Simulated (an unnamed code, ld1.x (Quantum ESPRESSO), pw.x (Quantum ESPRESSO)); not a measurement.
**Cd: does the TM potential hold in the solid?**

```json
{
  "Element": "cadmium (Cd)",
  "Generator": "ld1.x (Quantum ESPRESSO) 7.5",
  "Type": "norm-conserving Troullier–Martins (Kleinman–Bylander form)",
  "Functional": "PBEsol",
  "Relativity": "scalar-relativistic",
  "Frozen core": "[Kr]",
  "Valence charge": "12",
  "Reference configuration": "4d10 5s1.5 5p0 (charge +0.5)",
  "Partial waves": "5p (bound, empty): rc 2.70 bohr; 4d (bound): rc 1.75 bohr; 4f channel at -0.2 Ry: rc 2.75 bohr; 5s (bound): rc 2.25 bohr",
  "Local potential": "the s channel",
  "Core correction": "a·sin(br)/r model core, default radius (core density twice the valence density)"
}
```

Crystal test: diamond Cd in pw.x 7.5, no spin, 8³ k-points, Fermi–Dirac smearing 0.01 Ry, cutoffs 135/540 Ry. The reference is all-electron LAPW (unnamed code) with the same functional, mesh and smearing; V0 and B0 come from Birch–Murnaghan fits to the pressures at five volumes. Errors are pseudo minus all-electron; Δ is the rms difference of the E(V) curves that follow from these fits, minima aligned, over ±6 % about the mean V0. Mesh and smearing are coarse, so the numbers serve the comparison and aren't converged zero-temperature values; the lattice is a test structure that the element need not adopt.

```csv
V (Å³/atom),P all-electron (GPa),P pseudo (GPa)
31.734,1.49,2.17
32.569,0.74,1.36
33.404,0.10,0.68
34.239,-0.43,0.11
35.074,-0.88,-0.35
```

All-electron: a0 = 6.451 Å (V0 = 33.55 Å³/atom), B0 = 22.6 GPa.

Pseudopotential: mean pressure error (GPa): +0.59; a0 (Å): 6.507; a0 error (%): +0.87; B0 error (%): -10.0; Δ (meV/atom): 4.2. The largest radius (2.75 bohr) exceeds half the bond length (2.64 bohr), so the spheres overlap, which is one possible source of error among others. This is a poor potential for the solid.

At the middle volume, how do free energy and pressure move when the wave cutoff is lowered (ecutrho kept at four times it)?

| cutoff (Ry) | shift of F (meV/atom) | shift of P (GPa) |
| --- | --- | --- |
| 61 | +256.5 | -11.39 |
| 81 | +15.0 | +0.10 |

Input at the middle volume:

```
&control
  calculation='scf', prefix='x', pseudo_dir='./', outdir='./tmp', tstress=.true., disk_io='none'
/
&system
  ibrav=0, nat=2, ntyp=1, ecutwfc=135, ecutrho=540, nbnd=21,
  occupations='smearing', smearing='fd', degauss=0.01
/
&electrons
  conv_thr=1e-09, mixing_beta=0.4, electron_maxstep=70
/
ATOMIC_SPECIES
Cd 1.0 Cd.UPF
CELL_PARAMETERS angstrom
  0.00000000 3.22057061 3.22057061
  3.22057061 0.00000000 3.22057061
  3.22057061 3.22057061 0.00000000
ATOMIC_POSITIONS crystal
Cd 0.0000 0.0000 0.0000
Cd 0.2500 0.2500 0.2500
K_POINTS automatic
8 8 8 0 0 0
```

```bash
pw.x < Cd.scf.in > Cd.scf.out
```

Lines of the output:

```
Message from routine setup:
     using ibrav=0 with symmetry is DISCOURAGED, use correct ibrav instead
     lattice parameter (alat)  =       8.6069  a.u.
     unit-cell volume          =     450.8427 (a.u.)^3
     number of electrons       =        24.00
     number of Kohn-Sham states=           21
     kinetic-energy cutoff     =     135.0000  Ry
     charge density cutoff     =     540.0000  Ry
     scf convergence threshold =      1.0E-09
     Exchange-correlation= PBESOL
     number of k points=    29  Fermi-Dirac smearing, width (Ry)=  0.0100
     iteration #  1     ecut=   135.00 Ry     beta= 0.40
     total energy              =    -227.35914554 Ry
     estimated scf accuracy    <       0.89539784 Ry
     iteration #  2     ecut=   135.00 Ry     beta= 0.40
     total energy              =    -227.52388050 Ry
     estimated scf accuracy    <       0.01048106 Ry
     iteration #  3     ecut=   135.00 Ry     beta= 0.40
     total energy              =    -227.52625165 Ry
     estimated scf accuracy    <       0.00093229 Ry
     iteration #  4     ecut=   135.00 Ry     beta= 0.40
     total energy              =    -227.52631746 Ry
     estimated scf accuracy    <       0.00003821 Ry
     iteration #  5     ecut=   135.00 Ry     beta= 0.40
     total energy              =    -227.52632061 Ry
     estimated scf accuracy    <       0.00000191 Ry
     iteration #  6     ecut=   135.00 Ry     beta= 0.40
     total energy              =    -227.52632072 Ry
     estimated scf accuracy    <       0.00000024 Ry
     iteration #  7     ecut=   135.00 Ry     beta= 0.40
     total energy              =    -227.52632079 Ry
     estimated scf accuracy    <       0.00000001 Ry
     iteration #  8     ecut=   135.00 Ry     beta= 0.40
     total energy              =    -227.52632079 Ry
     estimated scf accuracy    <          3.0E-09 Ry
     iteration #  9     ecut=   135.00 Ry     beta= 0.40
     the Fermi energy is     5.9713 ev
!    total energy              =    -227.52632079 Ry
     estimated scf accuracy    <          2.0E-10 Ry
     smearing contrib. (-TS)   =      -0.00438279 Ry
     The total energy is F=E-TS. E is the sum of the following terms:
     one-electron contribution =     -84.80223368 Ry
     hartree contribution      =      61.79264985 Ry
     xc contribution           =     -77.05599945 Ry
     ewald contribution        =    -127.45635473 Ry
     convergence has been achieved in   9 iterations
          total   stress  (Ry/bohr**3)                   (kbar)     P=        6.83
     Message from routine punch:
     Nothing written, as per user request (disk_io='none')
```

The run at the middle volume (29 k-points, 9 iterations) took about 84 s on one core of a shared host (Neoverse-V1, 64 threads, 503 GiB, load 42).
